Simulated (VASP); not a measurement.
# MoS2 in VASP: single point with PBEsol

Aim: the single point of MoS2 with PBEsol.

Program: VASP 6.6.1. These are calculated values, not measurements. Logs are shortened: lines on timing, memory, paths and dates and some standing lists are left out, and cuts for length are marked.

## (1) The slab as given

The cell holds a slab with vacuum, 3 atoms: a = 3.234 Å, b = 3.234 Å, c = 25.920 Å, α = 90.00°, β = 90.00°, γ = 120.00°.

The cell was built by a generator and needn't be a form met in nature.

## (2) Single point, PBEsol

INCAR

```
PREC     = Accurate       # precision mode
ENCUT    = 520            # plane-wave cutoff, eV
EDIFF    = 1E-7           # SCF threshold, eV
ISMEAR   = 0              # smearing method
SIGMA    = 0.04           # smearing width, eV
LREAL    = F              # projectors in reciprocal space
LASPH    = T              # aspherical terms in the spheres
NELM     = 100            # most SCF steps
ALGO     = Normal         # electronic algorithm
ISIF     = 2              # what is computed and relaxed
LWAVE    = F              # write WAVECAR
LCHARG   = T              # write CHGCAR
LDIPOL   = T            
IDIPOL   = 3            
DIPOL    = 0.5 0.5 0.358
GGA      = PS             # functional
LELF     = T              # ELF
LVHAR    = T            
LVACPOTAV= T            
NBANDS   = 20             # bands
```

KPOINTS

```
regular mesh
0
Gamma
  12 12 1
```

POSCAR

```
MoS2
1.0
    3.2341236235      0.0000000000      0.0000000000
   -1.6170618117      2.8008332169      0.0000000000
    0.0000000000      0.0000000000     25.9200000000
S Mo
2 1
Direct
    0.6666666667      0.3333333333      0.2984396365
    0.6666666667      0.3333333333      0.4169642850
    0.3333333333      0.6666666667      0.3577309204
```

Potentials or basis: VASP PAW PBE potentials, release 64 (S, Mo_sv).

The run is started by

```sh
$ cat potpaw_PBE.64/S/POTCAR potpaw_PBE.64/Mo_sv/POTCAR > POTCAR
$ mpirun -np 1 vasp_std > vasp.out
```

OUTCAR:

```text
PREC = Accurate
   ENCUT = 520
   EDIFF = 1E-7
   ISMEAR = 0
   LREAL = F
   LASPH = T
   NELM = 100
   ISIF = 2
   GGA = PS

 ion  position               nearest neighbor table
   1  0.667  0.333  0.298-   3 2.42   3 2.42   3 2.42
   2  0.667  0.333  0.417-   3 2.42   3 2.42   3 2.42
   3  0.333  0.667  0.358-   2 2.42   2 2.42   2 2.42   1 2.42   1 2.42   1 2.42

  LATTYP: Found a hexagonal cell.
 ALAT       =     3.2341236235
 C/A-ratio  =     8.0145359354

  Lattice vectors:

 A1 = (   3.2341236235,   0.0000000000,   0.0000000000)
 A2 = (  -1.6170618117,   2.8008332169,   0.0000000000)
 A3 = (   0.0000000000,   0.0000000000,  25.9200000000)

Analysis of symmetry for initial positions (statically):
=====================================================================
 Subroutine PRICEL returns:
 Original cell was already a primitive cell.

 Routine SETGRP: Setting up the symmetry group for a
 hexagonal supercell.

 Subroutine GETGRP returns: Found  6 space group operations
 (whereof  6 operations were pure point group operations)
 out of a pool of 24 trial point group operations.

The static configuration has the point symmetry C_3v.

Analysis of symmetry for dynamics (positions and initial velocities):
=====================================================================
 Subroutine PRICEL returns:
 Original cell was already a primitive cell.

 Routine SETGRP: Setting up the symmetry group for a
 hexagonal supercell.

 Subroutine GETGRP returns: Found  6 space group operations
 (whereof  6 operations were pure point group operations)
 out of a pool of 24 trial point group operations.

The dynamic configuration has the point symmetry C_3v.

 Subroutine INISYM returns: Found  6 space group operations
 (whereof  6 operations are pure point group operations),
 and found     1 'primitive' translations

----------------------------------------------------------------------------------------

                                     Primitive cell

  volume of cell :     234.7896

  direct lattice vectors                    reciprocal lattice vectors
     3.234123623  0.000000000  0.000000000     0.309202775  0.178518306  0.000000000
    -1.617061812  2.800833217  0.000000000     0.000000000  0.357036611  0.000000000
     0.000000000  0.000000000 25.920000000     0.000000000  0.000000000  0.038580247

  length of vectors
     3.234123623  3.234123623 25.920000000     0.357036611  0.357036611  0.038580247

[... 82 lines left out ...]
   ISIF   =      2    stress and relaxation
   ISYM   =      2    0-nonsym 1-usesym 2-fastsym
   POTIM  = 0.5000    time-step for ionic-motion
   TEBEG  =    0.0;   TEEND  =   0.0 temperature during run
   PSTRESS=    0.0 pullay stress
   NELECT =      26.0000    total number of electrons
   NUPDOWN=      -1.0000    fix difference up-down
   EMIN   =  10.00;   EMAX   =-10.00  energy-range for DOS
   EFERMI =   0.00;   METHOD = LEGACY
   ISMEAR =     0;   SIGMA  =   0.04  broadening in eV -4-tet -1-fermi 0-gaus
   EFERMI_NEDOS =   21; number of points for ismear=-14 and -15
   IALGO  =     38    algorithm
   IMIX   =      4    mixing-type and parameters
     AMIX     =   0.40;   BMIX     =  1.00
     AMIX_MAG =   1.60;   BMIX_MAG =  1.00
  volume/ion in A,a.u.               =      78.26       528.15
  Fermi-wavevector in a.u.,A,eV,Ry     =   0.786152  1.485611  8.408869  0.618034
  Thomas-Fermi vector in A             =   1.890632
   LORBIT       =      0    0 simple, 1 ext, 2 COOP (PROOUT), +10 PAW based schemes
   GGA     = PS    functional components
   LHFCALC =     F    Hartree Fock is set to
   AEXX    =    0.0000 exact exchange contribution
   IVDW    =     0    specifies the selected vdW correction
   LEPSILON=     F    determine dielectric tensor
   LRPA    =     F    only Hartree local field effects (RPA)
 non-spin polarized calculation
 Gauss-broadening in eV      SIGMA  =   0.04
  energy-cutoff  :      520.00
  volume of cell :      234.79
 maximum number of plane-waves:      6426
   NGX = 13   NGY = 13   NGZ = 97

 dipolmoment           0.000000      0.000000     -0.000024 electrons x Angstroem

 number of electron      26.0000002 magnetization

 dipolmoment           0.000000      0.000000      0.000060 electrons x Angstroem

 Free energy of the ion-electron system (eV)
  ---------------------------------------------------
  ext. energy  EPLUGINS =         0.00000000
  ---------------------------------------------------
  free energy    TOTEN  =       -23.34682453 eV

  energy without entropy =      -23.34682453  energy(sigma->0) =      -23.34682453

 E-fermi :  -2.6030     XC(G=0):  -2.9110

 val. band max:       -2.8984180902   @ k =   0.0000   0.0000   0.0000
 cond. band min:      -1.6623141388   @ k =   0.3333   0.3333   0.0000
 fundamental gap:      1.2361039514
 Fermi energy:        -2.6029673496

 k-point     1 :       0.0000    0.0000    0.0000
  band No.  band energies     occupation
      1     -63.9006      2.00000
      2     -38.0468      2.00000
      3     -37.8927      2.00000
      4     -37.8927      2.00000
      5     -17.0618      2.00000
      6     -15.6852      2.00000
[... 426 lines left out ...]
     19       4.5562      0.00000
     20       6.4924      0.00000

------------------------ aborting loop because EDIFF is reached ----------------------------------------

 vacuum level on the upper side and lower side of the slab       (xc-potential included)        -0.115        -0.112

  FORCE on cell =-STRESS in cart. coord.  units (eV):
  Direction    XX          YY          ZZ          XY          YZ          ZX
  --------------------------------------------------------------------------------------
  -------------------------------------------------------------------------------------
  Total       -2.7870134     -2.7870134     -0.5169358     -0.0000000      0.0000000      0.0000000
  in kB      -19.0182596    -19.0182596     -3.5275106     -0.0000000      0.0000000      0.0000000
  external PRESSURE =     -13.8546766 kB  Pullay stress =       0.0000000 kB

 VOLUME and BASIS-vectors are now :
 -----------------------------------------------------------------------------
  energy-cutoff  :      520.00
  volume of cell :      234.79
      direct lattice vectors                 reciprocal lattice vectors
     3.234123623  0.000000000  0.000000000     0.309202775  0.178518306  0.000000000
    -1.617061812  2.800833217  0.000000000     0.000000000  0.357036611  0.000000000
     0.000000000  0.000000000 25.920000000     0.000000000  0.000000000  0.038580247

 POSITION                                       TOTAL-FORCE (eV/Angst)
 -----------------------------------------------------------------------------------
      1.61706      0.93361      7.73556         0.000000     -0.000000      0.171394
      1.61706      0.93361     10.80771         0.000000      0.000000     -0.149571
     -0.00000      1.86722      9.27239        -0.000000      0.000000     -0.021822
 -----------------------------------------------------------------------------------
    total drift:                                0.000000      0.000000      0.000036

  FREE ENERGIE OF THE ION-ELECTRON SYSTEM (eV)
  ---------------------------------------------------
  free  energy   TOTEN  =       -23.3468245320 eV

  energy  without entropy=      -23.3468245320  energy(sigma->0) =      -23.34682453

 vacuum level on the upper side and lower side of the slab         2.919         2.918
```

Run time: 2.1 min. Hardware: 1 thread of Intel Xeon Platinum 8375C at 2.90GHz (Ice Lake), shared host; peak memory 0.34 GiB.

What came out:

```
Free energy                            : -23.3468 eV
Largest force                          : 0.171 eV/Å
Band gap on the k mesh                 : 1.24 eV, indirect (least direct gap 1.50 eV)
Ionisation potential of the upper face : 5.82 eV
```

Forces on the atoms (eV/Å):
```
S    0.000  0.000  0.171
S    0.000  0.000 -0.150
Mo   0.000  0.000 -0.022
```

Levels at points of the mesh, in eV from the valence-band top:
```csv
k point,band 11,band 12,band 13,band 14,band 15,band 16
"(0.00, 0.00, 0.00)",-1.84,-1.76,0.00,2.46,2.46,2.79
"(0.50, 0.00, 0.00)",-1.89,-1.32,-0.80,1.87,2.39,3.63
```

Caveat: the PAW data sets were made with another functional, which shifts forces and pressure a little.
